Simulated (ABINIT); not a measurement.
Crystal: AlSi2Cl.

```xyz
4
Lattice="3.7506 0.0000 0.0000 -1.8753 3.2481 0.0000 0.0000 0.0000 5.9023" Properties=species:S:1:pos:R:3 pbc="T T T"
Al    1.8753    1.0827    1.0896
Si    0.0000    2.1654    0.4148
Si    1.8753    1.0827    3.3423
Cl    0.0000    0.0000    4.7203
```

The cell was built by a generator and needn't be a form met in nature.

Base run:

```yaml
Program: ABINIT 10.8.3 (patched build)
Functional: PBEsol
Potentials_or_basis: PseudoDojo NC SR PBEsol v0.4.1 standard
Cutoff: 789 eV
k_mesh: 6 × 6 × 4
Occupations: fermi-dirac, width 0.05 eV
Spin: no spin polarisation
```

Its results: band gap on the k mesh none (metal or under the smearing width); pressure 17.5 GPa; largest force 1.881 eV/Å.

The run is repeated on the same cell with these changes: functional from PBEsol to WC. What comes out?

Band gap on the k mesh none (metal or under the smearing width); pressure 18.0 GPa; largest force 1.894 eV/Å.

Caveats: so large a pressure means that the cell lies far from this level's equilibrium, or that cutoff or potentials fall short; forces of over 1 eV/Å show positions far from the minimum, so gaps and moduli don't describe the material at rest (some runs); the potentials were made for another functional, which shifts forces and pressure (some runs).

Wall time of the runs with 4 atoms in the input: PBEsol single point, 47 s on one thread of Arm Neoverse V1; WC single point, 50 s on one thread of Intel Xeon Platinum 8375C (Ice Lake). Launch command: `abinit run.abi > log 2>&1`. This isn't a like-for-like benchmark. The hosts were shared with other jobs, which can slow a run.
